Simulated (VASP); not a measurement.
# MgH₂: A learned difference between two levels of theory

MgH₂, Pbcn (no. 60), 24 atoms in the cell. PBE, delta-learned machine-learned force field; PAW potentials Mg, H (PBE set).

Atoms in the training cell: 24; Temperature the field is meant for (K): 300; Target level: r2SCAN; Structures for the difference: 8.

## Input

INCAR.step1:
```
PREC = Normal ; ENCUT = 330
EDIFF = 1E-6 ; ISMEAR = 0
SIGMA = 0.05 ; ALGO = Normal
LREAL = Auto ; LASPH = True
NELM = 80 ; NELMIN = 4
LWAVE = False ; LCHARG = False
GGA = PE ; KPAR = 4
IBRION = 11 ; ISIF = 2
NSW = 8 ; ISYM = 0
```

INCAR.step2, as INCAR.step1 but for:
```
- GGA = PE
+ METAGGA = R2SCAN
+ LMIXTAU = True
```

INCAR.step3:
```
ML_LMLFF = True ; ML_MODE = select
ML_ICRITERIA = 0 ; ML_CTIFOR = 0.002
LWAVE = False ; LCHARG = False
```

INCAR.step4:
```
ML_LMLFF = True ; ML_MODE = refit
LWAVE = False ; LCHARG = False
```

INCAR.step7:
```
PREC = Normal ; ENCUT = 330
EDIFF = 1E-6 ; ISMEAR = 0
SIGMA = 0.05 ; ALGO = Normal
LREAL = Auto ; LASPH = True
NELM = 80 ; NELMIN = 4
LWAVE = False ; LCHARG = False
GGA = PE ; KPAR = 4
IBRION = 11 ; ISIF = 2
NSW = 8 ; ISYM = 0
ML_LMLFF = True ; ML_MODE = delta
ML_OUTPUT_MODE = 1
```

KPOINTS.step1:
```
k-points
0
Monkhorst-Pack
  2 2 2
```

KPOINTS.step3:
```
k-points
0
Gamma
  1 1 1
```

POSCAR.fr.step1:
```
  0.537387673448    0.207847134077    0.781357505633
  0.045074578601    0.706484896569    0.298689723365
  0.962795382640    0.296165942105    0.198383346552
  0.442000566846    0.791570864775    0.729338748392
  0.474548230394    0.778579863137    0.209443723324
  0.964506178893    0.272884963872    0.704189119177
  0.536948070708    0.202473705627    0.289148616343
  0.033840000598    0.709330484771    0.798182700321
  0.194332881663    0.368739036972    0.916974039445
  0.714144578405    0.874720027406    0.388418218847
  0.025970229561    0.392393947774    0.366825524211
  0.519147832731    0.899644335461    0.865887948350
  0.120912320929    0.954191032248    0.255713865303
  0.630351673823    0.451183080379    0.764907604117
  0.153336243534    0.749972143976    0.958436930088
  0.636336430626    0.258505069547    0.481812705840
  0.355145864988    0.733888844232    0.537663656718
  0.858676819758    0.212858485373    0.043190682581
  0.383518111027    0.553900045933    0.211730048084
  0.890677073608    0.026977939690    0.749289221088
  0.480134490769    0.097961226315    0.131741385673
  0.989207205007    0.595211663280    0.638219635184
  0.285572610812    0.134768347013    0.602899819381
  0.795419258537    0.625558496496    0.096238932095

  0.537346393828    0.206777167795    0.782607645793
  0.045045181738    0.706453856756    0.298455075694
  0.962584739284    0.296180735535    0.199531787772
  0.441909680028    0.791078573515    0.729339626266
  0.473610658392    0.779771490173    0.208913371256
  0.965016726085    0.273310832579    0.704272644009
  0.536426186805    0.202024424560    0.289831352737
  0.034321959402    0.709181093763    0.798298125187
  0.193852940568    0.374285807573    0.913521494320
  0.719559812449    0.873862027190    0.386940576535
  0.024845929683    0.392653704379    0.370337341257
  0.523658350951    0.898369133323    0.866317382047
  0.120632865831    0.951848073648    0.257799193115
  0.623785386167    0.452224730451    0.765970563898
  0.149040898160    0.751421289216    0.964344930353
  0.637179217654    0.261339810550    0.481882322751
  0.353634401147    0.731784870259    0.542010056002
  0.860215147468    0.214303282120    0.042570479344
  0.383288334317    0.551544973921    0.210231112812
  0.887104232084    0.022610488246    0.751751529129
  0.481917302938    0.099082728251    0.124184708569
  0.990789522974    0.597800542274    0.636775869693
  0.282140544667    0.134764418808    0.606123413834
  0.796482238896    0.623779405062    0.097700457652

  0.537317302173    0.206035150712    0.783516288319
  0.045007215985    0.706381655401    0.298366898828
  0.962458457729    0.296073678341    0.200352638168
  0.441957187907    0.790763256898    0.729246372687
  0.472891244306    0.780679543021    0.208565511375
  0.965398797127    0.273607341284    0.704335035261
  0.536022189510    0.201802368617    0.290336007193
  0.034743727726    0.709085821367    0.798351463272
  0.194843532994    0.377963437682    0.910008459557
  0.722529738373    0.872986210043    0.386880458323
  0.024407659788    0.392553892105    0.372777924519
  0.527265840834    0.897447812094    0.866259700484
  0.120861318673    0.951249307827    0.259094088978
  0.618943185562    0.452970181676    0.766965799884
  0.145712508955    0.752908042114    0.968823440884
  0.638514421362    0.264017575199    0.479317207279
  0.352620255057    0.730057022769    0.545182897577
  0.860150386833    0.215933145541    0.042613869978
  0.383320156383    0.548574416448    0.209689991480
  0.883499328063    0.020841385219    0.753338115454
  0.483482812136    0.099464924951    0.118384345537
  0.991775028611    0.598849903962    0.634754433659
  0.280827836358    0.134104102440    0.607955566061
  0.796953852060    0.622840923475    0.098888360207

[... 45 lines left out ...]
  0.493856105649    0.106872834796    0.074590621582
  0.992601623825    0.594508155894    0.622844633988
  0.286775091424    0.114468918129    0.624076605297
  0.799383729624    0.612524509879    0.123389508466

  0.480170346527    0.105269561752    0.902763304480
  0.973593058273    0.677144851333    0.381379005932
  0.891980979251    0.181635890915    0.343201019959
  0.428011986044    0.702007236915    0.785117680184
  0.401384795642    0.700438609550    0.326069530659
  0.913839229995    0.194912514984    0.829315783460
  0.478044823780    0.125973662348    0.388434928982
  0.986048402605    0.620768509978    0.907942568433
  0.139008868727    0.280031640323    0.027836155571
  0.639103179416    0.785987480047    0.439105564445
  0.002098756319    0.324423436093    0.461370122704
  0.515914528358    0.764561195749    0.955325487513
  0.039237924132    0.868722071317    0.467682798606
  0.568765948461    0.356741680439    0.920026874849
  0.100471546212    0.687379443960    0.053149246717
  0.590394248890    0.138013237417    0.575200561499
  0.302032600236    0.607585834667    0.667801497869
  0.777464265205    0.153592329221    0.161525907676
  0.336870693439    0.457420583975    0.341657025712
  0.798131006035    0.933415599057    0.893596218920
  0.404607853446    0.027060493982    0.225114535108
  0.927189760734    0.513185549514    0.749490382659
  0.237507277519    0.015794590716    0.662926172169
  0.736128429141    0.515280762233    0.235337033547

  0.461671990695    0.138643734411    0.938093104660
  0.996446853766    0.594640995937    0.422877717873
  0.892240380865    0.203189206037    0.338188511441
  0.420023059402    0.679752890149    0.819232144589
  0.415895883394    0.692373269996    0.318486325028
  0.902685955062    0.173972762547    0.830289595360
  0.456274295332    0.129296129263    0.433186024686
  0.978902981382    0.604040032664    0.918149589799
  0.121269110654    0.265750251806    0.038229444301
  0.658735410284    0.776543458475    0.532490171954
  0.962879657529    0.308065286193    0.497877904584
  0.427789465773    0.824364405245    0.021943561806
  0.059030494876    0.896901740571    0.328085336688
  0.588864237114    0.368473309845    0.866493963153
  0.096051606442    0.690598112541    0.088369696419
  0.633177239842    0.143776499606    0.587502074466
  0.314569190846    0.539222207710    0.679462972684
  0.772125877152    0.114631765776    0.166147396951
  0.358659284726    0.446837110270    0.326835992913
  0.755491542720    0.919925385792    0.955267378808
  0.426019720290    0.022100208793    0.256661254597
  0.966657426789    0.460673107444    0.752306263562
  0.234563565767    0.992763575664    0.759956514267
  0.729021709275    0.558912606023    0.243139155762
```

POSCAR.fr.step2:
```
  0.537387673448    0.207847134077    0.781357505633
  0.045074578601    0.706484896569    0.298689723365
  0.962795382640    0.296165942105    0.198383346552
  0.442000566846    0.791570864775    0.729338748392
  0.474548230394    0.778579863137    0.209443723324
  0.964506178893    0.272884963872    0.704189119177
  0.536948070708    0.202473705627    0.289148616343
  0.033840000598    0.709330484771    0.798182700321
  0.194332881663    0.368739036972    0.916974039445
  0.714144578405    0.874720027406    0.388418218847
  0.025970229561    0.392393947774    0.366825524211
  0.519147832731    0.899644335461    0.865887948350
  0.120912320929    0.954191032248    0.255713865303
  0.630351673823    0.451183080379    0.764907604117
  0.153336243534    0.749972143976    0.958436930088
  0.636336430626    0.258505069547    0.481812705840
  0.355145864988    0.733888844232    0.537663656718
  0.858676819758    0.212858485373    0.043190682581
  0.383518111027    0.553900045933    0.211730048084
  0.890677073608    0.026977939690    0.749289221088
  0.480134490769    0.097961226315    0.131741385673
  0.989207205007    0.595211663280    0.638219635184
  0.285572610812    0.134768347013    0.602899819381
  0.795419258537    0.625558496496    0.096238932095

  0.537346393828    0.206777167795    0.782607645793
  0.045045181738    0.706453856756    0.298455075694
  0.962584739284    0.296180735535    0.199531787772
  0.441909680028    0.791078573515    0.729339626266
  0.473610658392    0.779771490173    0.208913371256
  0.965016726085    0.273310832579    0.704272644009
  0.536426186805    0.202024424560    0.289831352737
  0.034321959402    0.709181093763    0.798298125187
  0.193852940568    0.374285807573    0.913521494320
  0.719559812449    0.873862027190    0.386940576535
  0.024845929683    0.392653704379    0.370337341257
  0.523658350951    0.898369133323    0.866317382047
  0.120632865831    0.951848073648    0.257799193115
  0.623785386167    0.452224730451    0.765970563898
  0.149040898160    0.751421289216    0.964344930353
  0.637179217654    0.261339810550    0.481882322751
  0.353634401147    0.731784870259    0.542010056002
  0.860215147468    0.214303282120    0.042570479344
  0.383288334317    0.551544973921    0.210231112812
  0.887104232084    0.022610488246    0.751751529129
  0.481917302938    0.099082728251    0.124184708569
  0.990789522974    0.597800542274    0.636775869693
  0.282140544667    0.134764418808    0.606123413834
  0.796482238896    0.623779405062    0.097700457652

  0.537317302173    0.206035150712    0.783516288319
  0.045007215985    0.706381655401    0.298366898828
  0.962458457729    0.296073678341    0.200352638168
  0.441957187907    0.790763256898    0.729246372687
  0.472891244306    0.780679543021    0.208565511375
  0.965398797127    0.273607341284    0.704335035261
  0.536022189510    0.201802368617    0.290336007193
  0.034743727726    0.709085821367    0.798351463272
  0.194843532994    0.377963437682    0.910008459557
  0.722529738373    0.872986210043    0.386880458323
  0.024407659788    0.392553892105    0.372777924519
  0.527265840834    0.897447812094    0.866259700484
  0.120861318673    0.951249307827    0.259094088978
  0.618943185562    0.452970181676    0.766965799884
  0.145712508955    0.752908042114    0.968823440884
  0.638514421362    0.264017575199    0.479317207279
  0.352620255057    0.730057022769    0.545182897577
  0.860150386833    0.215933145541    0.042613869978
  0.383320156383    0.548574416448    0.209689991480
  0.883499328063    0.020841385219    0.753338115454
  0.483482812136    0.099464924951    0.118384345537
  0.991775028611    0.598849903962    0.634754433659
  0.280827836358    0.134104102440    0.607955566061
  0.796953852060    0.622840923475    0.098888360207

[... 45 lines left out ...]
  0.493856105649    0.106872834796    0.074590621582
  0.992601623825    0.594508155894    0.622844633988
  0.286775091424    0.114468918129    0.624076605297
  0.799383729624    0.612524509879    0.123389508466

  0.480170346527    0.105269561752    0.902763304480
  0.973593058273    0.677144851333    0.381379005932
  0.891980979251    0.181635890915    0.343201019959
  0.428011986044    0.702007236915    0.785117680184
  0.401384795642    0.700438609550    0.326069530659
  0.913839229995    0.194912514984    0.829315783460
  0.478044823780    0.125973662348    0.388434928982
  0.986048402605    0.620768509978    0.907942568433
  0.139008868727    0.280031640323    0.027836155571
  0.639103179416    0.785987480047    0.439105564445
  0.002098756319    0.324423436093    0.461370122704
  0.515914528358    0.764561195749    0.955325487513
  0.039237924132    0.868722071317    0.467682798606
  0.568765948461    0.356741680439    0.920026874849
  0.100471546212    0.687379443960    0.053149246717
  0.590394248890    0.138013237417    0.575200561499
  0.302032600236    0.607585834667    0.667801497869
  0.777464265205    0.153592329221    0.161525907676
  0.336870693439    0.457420583975    0.341657025712
  0.798131006035    0.933415599057    0.893596218920
  0.404607853446    0.027060493982    0.225114535108
  0.927189760734    0.513185549514    0.749490382659
  0.237507277519    0.015794590716    0.662926172169
  0.736128429141    0.515280762233    0.235337033547

  0.461671990695    0.138643734411    0.938093104660
  0.996446853766    0.594640995937    0.422877717873
  0.892240380865    0.203189206037    0.338188511441
  0.420023059402    0.679752890149    0.819232144589
  0.415895883394    0.692373269996    0.318486325028
  0.902685955062    0.173972762547    0.830289595360
  0.456274295332    0.129296129263    0.433186024686
  0.978902981382    0.604040032664    0.918149589799
  0.121269110654    0.265750251806    0.038229444301
  0.658735410284    0.776543458475    0.532490171954
  0.962879657529    0.308065286193    0.497877904584
  0.427789465773    0.824364405245    0.021943561806
  0.059030494876    0.896901740571    0.328085336688
  0.588864237114    0.368473309845    0.866493963153
  0.096051606442    0.690598112541    0.088369696419
  0.633177239842    0.143776499606    0.587502074466
  0.314569190846    0.539222207710    0.679462972684
  0.772125877152    0.114631765776    0.166147396951
  0.358659284726    0.446837110270    0.326835992913
  0.755491542720    0.919925385792    0.955267378808
  0.426019720290    0.022100208793    0.256661254597
  0.966657426789    0.460673107444    0.752306263562
  0.234563565767    0.992763575664    0.759956514267
  0.729021709275    0.558912606023    0.243139155762
```

POSCAR.step1:
```
MgH2
1.0
    0.000000000000      5.392622340000      4.895503780000
    4.479071870000      0.000000000000      4.895503780000
    4.479071870000      5.392622340000      0.000000000000
Mg H
8 16
Direct
    0.537354755130      0.208591356555      0.780586794591
    0.045041905107      0.706517944757      0.298875432864
    0.962937916463      0.296099781899      0.197651193083
    0.442050802874      0.791996333452      0.729369889972
    0.475134212156      0.777819037415      0.209795302697
    0.964026221787      0.272700875099      0.704253997131
    0.537330648417      0.202819810713      0.288741848082
    0.033549673160      0.709436746611      0.798069889101
    0.196025247780      0.365128487715      0.918089503325
    0.709773015077      0.875015742762      0.390367587665
    0.026736368780      0.392128321693      0.365199266694
    0.516734418688      0.900263683973      0.865649566589
    0.121512360947      0.956471809476      0.254432303635
    0.634521616811      0.450157462475      0.764447442340
    0.155713388334      0.749076014686      0.955688038023
    0.636666699131      0.257316673875      0.478818552272
    0.355581486966      0.735044385217      0.535148735890
    0.857079317123      0.212615290730      0.043585402629
    0.383817119921      0.554257401537      0.212978364267
    0.891742089993      0.030652828044      0.747397127424
    0.478695327481      0.097468666676      0.136415307222
    0.987981709702      0.592814214123      0.638682256430
    0.288508479900      0.134592144494      0.600323582027
    0.794966304285      0.626802976809      0.095463180748
```

5 further input files aren't shown.

Commands (each step's output is kept before the next begins):
```
cat potpaw_PBE.64/Mg/POTCAR potpaw_PBE.64/H/POTCAR > POTCAR
# POSCAR.fr: 7 further structures after the one in POSCAR, taken evenly from ML_AB
cp INCAR.step1 INCAR
cp KPOINTS.step1 KPOINTS
cp POSCAR.step1 POSCAR
mpirun -np 4 vasp_std < POSCAR.fr > vasp.out
# POSCAR.fr: 7 further structures after the one in POSCAR, taken evenly from ML_AB
cp INCAR.step2 INCAR
mpirun -np 4 vasp_std < POSCAR.fr > vasp.out
# ML_AB written from the two interactive runs: energies, forces and stresses of the target level less those of the base level
cp INCAR.step3 INCAR
cp KPOINTS.step3 KPOINTS
cp POSCAR.step3 POSCAR
mpirun -np 4 vasp_gam > vasp.out
cp ML_ABN ML_AB
cp INCAR.step4 INCAR
mpirun -np 4 vasp_gam > vasp.out
# POSCAR.test: 7 further structures after the one in POSCAR, taken evenly from XDATCAR of a force-field run
cp INCAR.step1 INCAR
cp KPOINTS.step1 KPOINTS
cp POSCAR.step5 POSCAR
mpirun -np 4 vasp_std < POSCAR.test > vasp.out
# POSCAR.test: 7 further structures after the one in POSCAR, taken evenly from XDATCAR of a force-field run
cp INCAR.step2 INCAR
mpirun -np 4 vasp_std < POSCAR.test > vasp.out
cp ML_FFN ML_FF
# POSCAR.test: 7 further structures after the one in POSCAR, taken evenly from XDATCAR of a force-field run
cp INCAR.step7 INCAR
mpirun -np 4 vasp_std < POSCAR.test > vasp.out
```

## Result

- Force error with the learned difference (meV/Å): 2.5
- Force error of the base level alone (meV/Å): 28.0
- Time for a frame with the difference (s): 8.6
- Time for a frame at the target level (s): 35.5

Errors against the target level:

|  | Energy spread (meV/atom) | Forces (meV/Å) | Stress (kbar) |
|---|---|---|---|
| Base level alone | 0.76 | 28.0 | 8.25 |
| Base level and learned difference | 0.06 | 2.5 | 0.20 |

Steps 1 and 2 compute the same structures at the two levels, 3 and 4 learn the difference, 5 and 6 compute the test frames at both, and step 7 adds the learned difference to the base level.

VASP 6.6.1 took 733 s on 4 cores (AMD EPYC 9R45 (Zen 5)), a shared host.
